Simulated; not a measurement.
The cell is Al2GaP3 as one 6-atom ordering (I-4m2) on the zincblende lattice; cell and atoms were relaxed with r2SCAN. Al has 4 P at 2.37 Å; P has 4 Al at 2.37 Å; P has 2 Al at 2.37 Å and 2 Ga at 2.37 Å; Ga has 4 P at 2.37 Å.

Space group I-4m2 (No. 119). a = 3.869 Å, b = 3.869 Å, c = 16.402 Å, α = 90.00°, β = 90.00°, γ = 90.00°

| atom | site | symmetry | x | y | z |
| --- | --- | --- | --- | --- | --- |
| Al | 4e | 2mm. | 0.5000 | 0.5000 | 0.3336 |
| P | 2d | -4m2 | 0.5000 | 0.0000 | 0.2500 |
| P | 4f | 2mm. | 0.0000 | 0.5000 | 0.0832 |
| Ga | 2b | -4m2 | 0.5000 | 0.5000 | 0.0000 |

4 runs of the program on this cell differ in the functional (and in the settings that go with it). Levels are in eV from each run's valence top; v1 is the last filled band, c1 the first empty one.

Run A, mean stress 0.0 GPa (compression positive):
```
point     v5     v3     v1    c1    c2    c3
    Γ  -2.02  -0.01   0.00  3.27  3.65  4.21
    X  -3.34  -3.12  -2.52  2.94  3.63  4.69
    P  -3.29  -2.80  -2.72  3.40  3.60  3.98
    N  -2.55  -1.05  -0.93  3.82  5.05  5.15
    M  -1.77  -1.03  -0.77  2.96  3.63  4.80
    S  -1.43  -1.19  -0.88  3.98  4.61  5.02
```

Run B, mean stress +1.7 GPa (compression positive):
```
point     v5     v3     v1    c1    c2    c3
    Γ  -1.82  -0.02   0.00  1.85  2.26  2.66
    X  -2.99  -2.82  -2.27  1.60  2.19  3.23
    P  -2.98  -2.53  -2.45  2.03  2.22  2.50
    N  -2.32  -0.93  -0.85  2.30  3.47  3.58
    M  -1.64  -0.93  -0.71  1.62  2.18  3.25
    S  -1.31  -1.07  -0.80  2.45  3.08  3.48
```

Run C, mean stress 0.0 GPa (compression positive):
```
point     v5     v3     v1    c1    c2    c3
    Γ  -1.89  -0.02   0.00  2.17  2.57  3.13
    X  -3.10  -2.92  -2.37  1.91  2.51  3.58
    P  -3.08  -2.63  -2.55  2.34  2.54  2.81
    N  -2.38  -0.98  -0.89  2.73  3.91  4.02
    M  -1.61  -0.98  -0.73  1.93  2.49  3.62
    S  -1.35  -1.12  -0.84  2.85  3.57  3.88
```

Run D, mean stress +0.1 GPa (compression positive):
```
point     v5     v3     v1    c1    c2    c3
    Γ  -1.99  -0.01   0.00  2.60  2.97  3.54
    X  -3.28  -3.06  -2.49  2.27  2.95  3.99
    P  -3.23  -2.76  -2.68  2.72  2.92  3.29
    N  -2.50  -1.03  -0.91  3.15  4.35  4.45
    M  -1.73  -1.01  -0.76  2.29  2.95  4.11
    S  -1.41  -1.17  -0.87  3.31  3.93  4.32
```

Q: Match the runs to PBE, r2SCAN, HSE06, PBE0.

A: A is PBE0, B is PBE, C is r2SCAN, D is HSE06. In order of the gap: PBE 1.60, r2SCAN 1.91, HSE06 2.27, PBE0 2.94 eV.

The cell comes from a prototype generator: it can be a known phase or a hypothetical one. Spin polarisation is off.

The program warns that its thresholds are loose for a hybrid's stress.

Wall-clock times with 6 atoms in the input: PBE band structure, 15 s on 2 threads; r2SCAN single point, 25 s on 2 threads; PBE relaxation, 35 s on 2 threads; r2SCAN relaxation, 49 s on 2 threads; HSE06 single point, 73 s on one NVIDIA H100 GPU, with 2 threads; PBE0 single point, 97 s on one NVIDIA H100 GPU, with 2 threads. They ran on 2 threads of AMD EPYC 7R13 (Zen 3), plus one NVIDIA H100 GPU for 2 of the runs. This isn't a like-for-like benchmark. The hosts were shared, and the program was a development build.
